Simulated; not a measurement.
The calculation used an electronic-structure code, DFT PBE, scalar-relativistic, plane waves, PAW. All cells share a 420 eV cutoff and Γ-centred k meshes spaced at most about 0.3 Å⁻¹ (about 0.25 or finer for metals, 2π included). No spin polarisation.

These are static total energies at zero pressure.

Compare these two cells of As₂CO₃, each relaxed at this level.

1.

```xyz
6
Lattice="3.0658 0.0000 0.0000 0.0000 3.0658 0.0000 0.0000 0.0000 6.6564" Properties=species:S:1:pos:R:3 pbc="T T T"
As    0.0000    1.5329    4.7558
As    1.5329    0.0000    1.9006
C     0.0000    0.0000    0.0000
O     1.5329    1.5329    0.0000
O     0.0000    1.5329    2.5353
O     1.5329    0.0000    4.1211
```

2.

```xyz
6
Lattice="5.5991 0.0000 0.0000 -2.7995 4.8489 0.0000 0.0000 0.0000 2.8727" Properties=species:S:1:pos:R:3 pbc="T T T"
As    0.0000    3.2326    0.0000
As    2.7995    1.6163    0.0000
C     0.0000    0.0000    0.0000
O     2.7995    0.0000    1.4363
O    -1.3998    2.4245    1.4363
O     1.3998    2.4245    1.4363
```

Question: Which form is favoured at zero pressure, and by what margin per atom?

Answer: Cell 1 is lower, by 0.34 eV/atom. Cell 1 has space group P-4m2 (No. 115), 10.4 Å³/atom and no gap on its mesh; cell 2 has space group P6/mmm (No. 191), 13.0 Å³/atom and no gap. The shortest distance is 2.17 Å (C–O) in cell 1 and 2.16 Å (As–O) in cell 2. The denser one is the lower, and pressure would at first widen the difference. Even the lower one lies +0.51 eV/atom against the reference forms of the elements (uncorrected), so neither is stable at this level. In cell 1, As is surrounded by 5 O at 2.22–2.26 Å, 2 C at 2.44 Å and 2 O at 2.44 Å; C is surrounded by 4 O at 2.17 Å and 4 As at 2.44 Å; around O on a site of symmetry -4m2 lie 4 C at 2.17 Å and 4 As at 2.44 Å; 1 more site not described. In cell 2, As is surrounded by 6 O at 2.16 Å, 2 As at 2.87 Å, 3 As at 3.23 Å and 3 C at 3.23 Å; around C lie 2 C at 2.87 Å, 12 O at 3.15 Å and 6 As at 3.23 Å (long against the sum of covalent radii); around O lie 4 As at 2.16 Å, 6 O at 2.80–2.87 Å and 4 C at 3.15 Å. Both come from invented guesses.

The zero gap of P-4m2, P6/mmm may come from the functional, which often closes small gaps. C stands nearly free of neighbours here, and without spin polarisation the energy of such atoms comes out too high. Cells relaxed within their symmetry can be saddle points.
